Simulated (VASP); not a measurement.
Here is a VASP 6.6.1 calculation.

The input INCAR:

```
  ALGO = Fast
  EDIFF = 1E-7
  EDIFFG = -0.002
  ENCUT = 520
  GGA = PE
  IBRION = 2
  ISIF = 4
  ISMEAR = 0
  IVDW = 12
  LASPH = T
  LCHARG = F
  LREAL = F
  LWAVE = F
  NELM = 80
  NSW = 80
  PREC = Accurate
  SIGMA = 0.02
```

File KPOINTS:

```
k-points
0
Gamma
  3 3 3
```

POSCAR

```
MoN2                                    
1.0
    1.5603072670      0.9008438170      3.8136684529
   -1.5603072670      0.9008438170      3.8136684529
   -0.0000000000     -1.8016876419      3.8136684524
  Mo              N             
     1     2
Direct
     0.0102158428217299    0.0102158428217299    0.0102158428207706
     0.2358763156770693    0.2358763156770693    0.2358763156776875
     0.4139078415012044    0.4139078415012044    0.4139078415015455
```

Potentials or basis: VASP PAW PBE potentials, release 64 (Mo_sv, N).

Launch:

```sh
$ cat potpaw_PBE.64/Mo_sv/POTCAR potpaw_PBE.64/N/POTCAR > POTCAR
$ mpirun -np 1 vasp_std > vasp.out
```

Problem. Predict the dispersion energy per atom.

Solution. -0.298 eV.

Problem. Predict the band gap on the k mesh.

Solution. None (metal or under the smearing width).

The path:
| step | energy change (eV) | largest force (eV/Å) | pressure (GPa) | volume (Å³) |
| --- | --- | --- | --- | --- |
| 1 | 0.0000 | 0.4256 | -7.77 | 32.16 |
| 2 | -0.0079 | 0.2042 | -4.99 | 32.16 |
| 3 | -0.0079 | 0.1892 | -5.12 | 32.16 |
| 4 | -0.0103 | 0.0208 | -4.35 | 32.16 |
| 5 | -0.0103 | 0.0201 | -4.22 | 32.16 |
| 6 | -0.0103 | 0.0123 | -4.25 | 32.16 |
| 7 | -0.0103 | 0.0013 | -4.24 | 32.16 |

Caveat: the k mesh is coarse (spacing up to 0.80 Å⁻¹), so the values aren't converged; pairwise dispersion overbinds metals, which lowers pressure and volume.

Timing: the PBE+D3(BJ) cell relaxation behind this (3 atoms in its input) took 24 s (wall time) on one MPI rank of AMD EPYC 9R45 (Zen 5). The host was shared, so the time is rough.
